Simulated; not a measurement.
MoSi2N4 as a MoSi2N4-type monolayer, relaxed with r2SCAN in a PAW code. The sheet's in-plane cell has a = 2.893 Å, b = 2.893 Å (γ = 120.0°), and its outermost atoms lie 6.95 Å apart along the normal. Around Mo lie 6 N at 2.08 Å and 6 Mo at 2.89 Å; around N lie 1 Si at 1.74 Å and 3 Mo at 2.08 Å; around Si lie 4 N at 1.74 Å; around N lie 3 Si at 1.74 Å.

The axes x, y and z are those of this cell:
```
CELL_PARAMETERS angstrom
2.89304 0.00000 0.00000
-1.44652 2.50544 0.00000
0.00000 0.00000 37.67410
ATOMIC_POSITIONS crystal
Mo 0.00000 0.00000 0.34506
N 0.33333 0.66667 0.37811
N 0.33333 0.66667 0.31202
Si 0.33333 0.66667 0.42417
Si 0.33333 0.66667 0.26596
N 0.66667 0.33333 0.43732
N 0.66667 0.33333 0.25281
```
The sheet repeats along a and b alone.

Unstrained: With PBE the valence top lies at Γ and the conduction bottom at K, 1.803 eV higher; the smallest vertical gap, at K, is 2.106 eV. The r2SCAN gap is indirect, 1.888 eV (Γ to K), below the direct gap of 2.234 eV at K. HSE06 gives an indirect gap of 2.365 eV, from Γ to K; the least direct gap is 2.603 eV at K. Meshes: PBE 12×12×1, r2SCAN 12×12×1, HSE06 6×6×1. Strains are changes of length per length. After each strain the atoms were relaxed again with r2SCAN within the symmetry that the strain leaves, so tilts or polar shifts that break it weren't tested; points keep the names that they have in the unstrained zone. No spin polarisation and no zero-point or thermal motion; the cell was built from a prototype and may be hypothetical.

Task: Apply in-plane biaxial -3.0 %. How far does the gap move, against the unstrained cell?

Result: PBE: the gap goes from 1.803 to 2.567 eV (+0.764 eV); it turns from indirect (Γ → K) to direct (K). r2SCAN: the gap goes from 1.888 to 2.694 eV (+0.806 eV). HSE06: the gap goes from 2.365 to 3.157 eV (+0.792 eV); it turns from indirect (Γ → K) to direct (K). The r2SCAN energy rises by 45.8 meV an atom.

Task: Estimate what in-plane biaxial -1.0 % does to the gap.

Result: PBE: the gap goes from 1.803 to 2.044 eV (+0.241 eV). r2SCAN: the gap goes from 1.888 to 2.138 eV (+0.250 eV). HSE06: the gap goes from 2.365 to 2.634 eV (+0.269 eV). The r2SCAN energy rises by 4.9 meV an atom.

Task: Estimate what in-plane biaxial +3.0 % does to the gap.

Result: PBE: the gap goes from 1.803 to 1.194 eV (-0.609 eV). r2SCAN: the gap goes from 1.888 to 1.255 eV (-0.633 eV). HSE06: the gap goes from 2.365 to 1.678 eV (-0.687 eV). The r2SCAN energy rises by 40.3 meV an atom.

Task: Estimate what in-plane biaxial +2.0 % does to the gap.

Result: PBE: the gap goes from 1.803 to 1.378 eV (-0.425 eV). r2SCAN: the gap goes from 1.888 to 1.447 eV (-0.441 eV). HSE06: the gap goes from 2.365 to 1.888 eV (-0.477 eV). The r2SCAN energy rises by 18.3 meV an atom.

Task: Apply in-plane biaxial -2.0 %. How far does the gap move, against the unstrained cell?

Result: PBE: the gap goes from 1.803 to 2.304 eV (+0.501 eV). r2SCAN: the gap goes from 1.888 to 2.406 eV (+0.518 eV). HSE06: the gap goes from 2.365 to 2.923 eV (+0.558 eV). The r2SCAN energy rises by 19.9 meV an atom.

Task: Apply in-plane biaxial +1.0 %. How far does the gap move, against the unstrained cell?

Result: PBE: the gap goes from 1.803 to 1.581 eV (-0.222 eV). r2SCAN: the gap goes from 1.888 to 1.658 eV (-0.230 eV). HSE06: the gap goes from 2.365 to 2.116 eV (-0.249 eV). The r2SCAN energy rises by 4.7 meV an atom.

The runs are scalar-relativistic, without spin-orbit coupling.

The meshes of the hybrids are coarse, so their gaps aren't converged to the digits shown.

Wall times with 7 atoms in the input: PBE single point (7 runs), 7 to 8.4 s each on 2 threads; r2SCAN single point (7 runs), 15 to 17 s each on 2 threads; HSE06 single point (7 runs), 18 to 44 s each on one NVIDIA H100 GPU, with 2 threads. They ran on 2 threads of AMD EPYC 7R13 (Zen 3), plus one NVIDIA H100 GPU for 7 of the runs. The times give a sense of scale, and aren't a controlled comparison. The hosts were shared with other jobs. The program was a development build.
